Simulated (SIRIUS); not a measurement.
**AgAu in SIRIUS: the effect of functional**

The system is AgAu.

```xyz
2
Lattice="3.0574 0.0000 0.0000 0.0000 3.0574 0.0000 0.0000 0.0000 4.2953" Properties=species:S:1:pos:R:3 pbc="T T T"
Ag    0.0000    0.0000    0.0000
Au    1.5287    1.5287    2.1476
```

The cell was built by a generator and needn't be a form met in nature.

Alike in all runs:

| Property | Result |
| --- | --- |
| Program | SIRIUS 7.12.0 |
| Task | single point |
| Potentials or basis | PseudoDojo 0.4.1 PBE standard (scalar relativistic) |
| Cutoff | 1127 eV |
| Density cutoff | 4507 eV |
| k mesh | 5 × 5 × 3 |
| Occupations | fermi-dirac, width 0.05 eV |
| Spin | no spin polarisation |

```csv
functional,pressure (GPa)
LDA,-19.2
PBE,-9.8
PBEsol,-15.7
RPBE,-6.4
revPBE,-7.3
BLYP,?
PW91,-9.9
AM05,-15.3
N12,-12.5
APBE,-7.7
PBEint,-14.2
```

Task: What does the run with functional BLYP give?

Result: Pressure -3.2 GPa.

Caveats: all runs use coarse meshes; the potentials were made for another functional, which shifts forces and pressure (some runs).

Time and hardware: 11 timed runs behind this (inputs of 2 atoms) took 34 to 50 s of wall time each (median 44 s), on one thread of AMD EPYC 7571. Of these: BLYP single point, 34 s; RPBE single point, 42 s; APBE single point, 47 s; revPBE single point, 50 s. Each time covers all that its run computed. The hosts were shared with other jobs.
